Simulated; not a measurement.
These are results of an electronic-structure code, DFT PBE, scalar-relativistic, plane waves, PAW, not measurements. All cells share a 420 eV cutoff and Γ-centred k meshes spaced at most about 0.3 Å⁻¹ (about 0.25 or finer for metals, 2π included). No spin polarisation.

These are static total energies at zero pressure.

Compare these two cells of Ti5Si2Te, each relaxed at this level.

A.

```cif
data_structure
_symmetry_space_group_name_H-M 'I4/mcm'
_symmetry_Int_Tables_number 140
_cell_length_a 6.5990
_cell_length_b 6.5990
_cell_length_c 12.1132
_cell_angle_alpha 90.000
_cell_angle_beta 90.000
_cell_angle_gamma 90.000
_cell_volume 527.50
loop_
_atom_site_label
_atom_site_type_symbol
_atom_site_symmetry_multiplicity
_atom_site_Wyckoff_symbol
_atom_site_fract_x
_atom_site_fract_y
_atom_site_fract_z
_atom_site_occupancy
Ti1 Ti 16 l 0.83683 0.66317 0.35760 1
Ti2 Ti 4 c 0.50000 0.50000 0.00000 1
Si1 Si 8 h 0.36767 0.86767 0.00000 1
Te1 Te 4 a 0.50000 0.50000 0.25000 1
```

B.

```cif
data_structure
_symmetry_space_group_name_H-M 'R-3m:H'
_symmetry_Int_Tables_number 166
_cell_length_a 4.2339
_cell_length_b 4.2339
_cell_length_c 27.8231
_cell_angle_alpha 90.000
_cell_angle_beta 90.000
_cell_angle_gamma 120.000
_cell_volume 431.93
loop_
_atom_site_label
_atom_site_type_symbol
_atom_site_symmetry_multiplicity
_atom_site_Wyckoff_symbol
_atom_site_fract_x
_atom_site_fract_y
_atom_site_fract_z
_atom_site_occupancy
Ti1 Ti 3 b 0.33333 0.66667 0.16667 1
Ti2 Ti 6 c 0.33333 0.66667 0.06226 1
Ti3 Ti 6 c 0.00000 0.00000 0.20618 1
Si1 Si 6 c 0.00000 0.00000 0.11043 1
Te1 Te 3 a 0.00000 0.00000 0.00000 1
```

Question: Which is lower in energy, and by how much?

Answer: A is lower, by 0.35 eV/atom. A has space group I4/mcm (No. 140), 16.5 Å³/atom and no gap on its mesh; B has space group R-3m (No. 166), 18.0 Å³/atom and no gap. Counting Si or Te atoms around Ti (for each partner element, those within 1.25 times its shortest distance or 1.15 times the sum of covalent radii, where it is the nearest in units of that sum or under 1.3; a slash parts the counts of unlike sites), A has Ti 5/6 and B has Ti 4/6. A holds Si–Si pairs (shortest 2.47 Å); in B the shortest Si–Si distance is 3.97 Å. The denser one is the lower, and pressure would at first widen the difference. In A, Ti on a site of symmetry m is surrounded by 3 Si at 2.57–2.61 Å, 2 Te at 2.79 Å and 4 Ti at 3.01–3.07 Å; Si has 1 Si at 2.47 Å and 8 Ti at 2.57–2.61 Å; Te has 8 Ti at 2.79 Å and 2 Ti at 3.03 Å; 1 more site not described. In B, Ti on a site of symmetry -3m is surrounded by 6 Ti at 2.68 Å, 6 Si at 2.90 Å and 2 Ti at 2.90 Å; Si is surrounded by 3 Ti at 2.49 Å, 7 Ti at 2.66–2.90 Å and 1 Te at 3.07 Å; Te has 6 Ti at 3.00 Å and 2 Si at 3.07 Å; 2 more sites not described. Both come from invented guesses.

Spin–orbit coupling, which can matter for Te, is left out. Cells relaxed within their symmetry can be saddle points.
